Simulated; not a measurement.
# EuCl$_{2}$ in the program, relaxation

The command:

```bash
dft run input.yaml --threads 1 --pin off --max-ram 2560MiB --backend cpu --events-out ev --progress --plain --runs-dir out
```

input.yaml:

```yaml
crystal:
  lattice:
    - [3.48485729, 3.48485729, 0.0]
    - [-3.48485729, 3.48485729, 0.0]
    - [0.0, 0.0, 6.96971457]
  atoms:
    - { symbol: Eu, position: [0.0, 0.0, 0.0], spin: 6.9 }
    - { symbol: Eu, position: [0.5, 0.5, 0.5], spin: 6.9 }
    - { symbol: Cl, position: [0.5, 0.0, 0.25] }
    - { symbol: Cl, position: [0.0, 0.5, 0.75] }
    - { symbol: Cl, position: [0.5, 0.0, 0.75] }
    - { symbol: Cl, position: [0.0, 0.5, 0.25] }
kpoints:
  mp_grid: { grid: [4, 4, 3], shift: [0, 0, 0] }
magnetization:
  spin_polarized: true
scf:
  occupations: { method: gaussian, width: 0.0383 }
  algorithm: direct_min
hamiltonian:
  pseudopotentials: { kind: paw }
  xc: pbe
  hubbard:
    projectors: all-electron-ortho-atomic
    sites: [{ species: Eu, l: f, u_eff: 2.81 }]
basis:
  ecutwfc: 420
  xc_grid: 1
output:
  forces: true
  stress: true
  eigenvalues: true
relax:
  max_steps: 40
  cell: {}
  f_tol: 0.05
  max_displacement: 0.5
```

Origin of the cell: a known structure type with other elements, at an estimated volume, so it need not be a known compound.

Output (shortened):

```
SCF iter   1: F=—  HF=-21861.598168 eV  Δρ=2.30e-1  dr2=6.71e0  dr2_m=6.17e1  M=14.000 μB ∫|m|=14.462 μB
SCF iter   2: F=—  HF=-21847.008220 eV  Δρ=4.04e-2  dr2=1.63e0  dr2_m=1.17e0  M=14.000 μB ∫|m|=14.287 μB
SCF iter   3: F=—  HF=-21854.368389 eV  Δρ=9.59e-3  dr2=4.11e-1  dr2_m=2.09e-2  M=14.000 μB ∫|m|=14.218 μB  defer=16
SCF iter   4: F=—  HF=-21857.956030 eV  Δρ=5.74e-3  dr2=6.20e-2  dr2_m=1.49e-2  M=14.000 μB ∫|m|=14.197 μB  defer=3
SCF iter   5: F=—  HF=-21862.360787 eV  Δρ=4.77e-3  dr2=3.64e-2  dr2_m=6.68e-3  M=14.000 μB ∫|m|=14.178 μB  defer=2
SCF iter   6: F=—  HF=-21863.799430 eV  Δρ=2.09e-3  dr2=3.05e-3  dr2_m=3.03e-3  M=14.000 μB ∫|m|=14.164 μB  defer=12
SCF iter   7: F=—  HF=-21864.569904 eV  Δρ=1.32e-3  dr2=1.51e-3  dr2_m=1.94e-3  M=14.000 μB ∫|m|=14.162 μB  defer=4
SCF iter   8: F=—  HF=-21864.899845 eV  Δρ=1.69e-3  dr2=7.68e-4  dr2_m=2.64e-3  M=14.000 μB ∫|m|=14.160 μB  defer=6
SCF iter   9: F=—  HF=-21865.053455 eV  Δρ=4.38e-4  dr2=5.22e-4  dr2_m=4.67e-5  M=14.000 μB ∫|m|=14.162 μB  defer=1
SCF iter  10: F=—  HF=-21865.117524 eV  Δρ=5.46e-4  dr2=2.11e-4  dr2_m=1.90e-4  M=14.000 μB ∫|m|=14.160 μB  defer=6
SCF iter  11: F=—  HF=-21865.148927 eV  Δρ=2.62e-4  dr2=2.47e-6  dr2_m=9.43e-5  M=14.000 μB ∫|m|=14.159 μB
SCF iter  12: F=—  HF=-21865.164800 eV  Δρ=2.88e-4  dr2=9.76e-6  dr2_m=9.75e-5  M=14.000 μB ∫|m|=14.159 μB
SCF iter  13: F=—  HF=-21865.180924 eV  Δρ=2.68e-4  dr2=5.20e-6  dr2_m=9.19e-5  M=14.000 μB ∫|m|=14.158 μB
SCF iter  14: F=—  HF=-21865.180960 eV  Δρ=1.86e-5  dr2=2.45e-7  dr2_m=2.00e-7  M=14.000 μB ∫|m|=14.158 μB
SCF iter  15: F=-21865.180960 eV  HF=-21865.180960 eV  Δρ=1.11e-6  dr2=4.24e-9  dr2_m=2.62e-10  M=14.000 μB ∫|m|=14.158 μB
SCF iter  16: F=-21865.180960 eV  HF=-21865.180960 eV  Δρ=1.18e-6  dr2=5.28e-9  dr2_m=3.48e-10  M=14.000 μB ∫|m|=14.158 μB
relax step   1: F+E_penalty+E_count = -21865.180960 eV  Δ(F+E_penalty+E_count) = +0.000e0 eV  max|allowed force component| = 5.927e-18 eV/Å  Δτ_max = 0.0000 Å  P = +0.604 GPa  Ω = 169.284 Å³ […]
relax step   2: F+E_penalty+E_count = -21865.185375 eV  Δ(F+E_penalty+E_count) = -4.415e-3 eV  max|allowed force component| = 2.313e-18 eV/Å  Δτ_max = 0.0000 Å  P = -0.018 GPa  Ω = 172.242 Å³ […]
relax step   3: F+E_penalty+E_count = -21865.186268 eV  Δ(F+E_penalty+E_count) = -8.928e-4 eV  max|allowed force component| = 4.481e-18 eV/Å  Δτ_max = 0.0000 Å  P = -0.018 GPa  Ω = 172.242 Å³  stress off target by 1.77e-2 GPa […]
WARN: a single-point calculation of the run's input, under the relaxation's own `scf.mixing.negative_modes` where the relaxation goes by `scf.lower_state_search: light` itself or types `scf.m […]
SCF 1 converged in 15 iterations: F = -21865.186268 eV  dr2 = 2.11e-8
SCF converged after 6 iterations
Magnetization: 14.0000 μB (38.0000 up, 24.0000 down)
Absolute magnetization: 14.1585 μB (∫|ρ↑−ρ↓|, with the PAW one-centre terms)
Spin contamination: 0.0124 ħ² per cell (⟨S²⟩ above its minimum at these occupations)
Per-site moments (μB) at R_I (Å): [(6.895113, 1.252125), (6.895113, 1.252125), (-0.014590, 1.252125), (-0.014590, 1.252125), (-0.014590, 1.252125), (-0.014590, 1.252125)]
Free energy (F): -21865.186268 eV
Harris-Foulkes:  -21865.186268 eV  (|F-HF|=7.28e-12)
Internal energy: -21865.186268 eV  (E = F + TS)
E sigma→0 (E₀):  -21865.186268 eV
Fermi energy:    7.813826 eV
--- Per-component energies (eV) ---
  E_band       = -182.489888
  E_kinetic    = 1341.366664
  E_local      = -5622.329979  (includes V_loc(G=0)·N_el)
  E_nonlocal   = 1082.826473
  E_hartree    = 2187.595474
  E_xc         = -781.499475
  E_vxc        = -891.923790  (∫ρ·V_xc dr)
  E_hubbard    = 0.072768  (on-site DFT+U / exact-exchange correction)
  E_vhub       = -19.548234  (the Hubbard potential's part of the band-sum identity)
  E_paw        = -15425.007071  (= ΣΔE_a)
  E_vpaw       = -448.072174  (= ΣTr[D̂ρ^β])
  E_aug_tail   = 0.000362  (compensation charges beyond the density's cutoff)
  E_ewald      = -4648.211484
  E_smearing   = -0.000000  (= −TS)
  Σ components = -21865.186268   (vs F -21865.186268, Δ=0.00e0)
--- Forces (eV/Å), atoms counted from 1 ---
  atom   1  Eu    -0.000000    -0.000000     0.000000
  atom   2  Eu    -0.000000    -0.000000    -0.000000
  atom   3  Cl     0.000000    -0.000000     0.000000
  atom   4  Cl    -0.000000    -0.000000     0.000000
  atom   5  Cl     0.000000    -0.000000     0.000000
  atom   6  Cl     0.000000    -0.000000    -0.000000
  max |Σ_I F_I| component: 1.73e-18 eV/Å
--- Stress (GPa, compression-positive) ---
       -0.017558      -0.000000       0.000000
       -0.000000      -0.017558       0.000000
        0.000000       0.000000      -0.017713
  P = ⅓ Tr σ = -0.0176 GPa (-0.176 kbar)
--- Relaxed structure (2 steps of the walk, 2 accepted, 1 SCFs on fresh bases) ---
  F+E_penalty+E_count = -21865.186268 eV   max|allowed force component| = 4.481e-18 eV/Å   (the final SCF, on the basis selected at the relaxed cell)
  cell:  # Å, volume = 172.2420 Å³
    - [3.504960, 3.504960, 0.0]
    - [-3.504960, 3.504960, 0.0]
    - [0.0, 0.0, 7.010401]
  atoms:
    - { symbol: Eu, position: [0.0, 0.0, 0.0] }
    - { symbol: Eu, position: [0.5, 0.5, 0.5] }
    - { symbol: Cl, position: [0.5, 0.0, 0.25] }
    - { symbol: Cl, position: [0.0, 0.5, 0.750000] }
    - { symbol: Cl, position: [0.5, 0.0, 0.750000] }
    - { symbol: Cl, position: [0.0, 0.5, 0.25] }
```

Caveats: no spin-orbit coupling, though heavy elements are present; one start, so the magnetic state may not be the lowest; the end state was compared with a single point and may differ; the relaxation held the start's symmetry, so the end may be a saddle point.

The run took 3.7 min on 1 thread of Arm Neoverse V1, with other jobs on the host, peak memory 0.76 GiB, from the program's own first density.
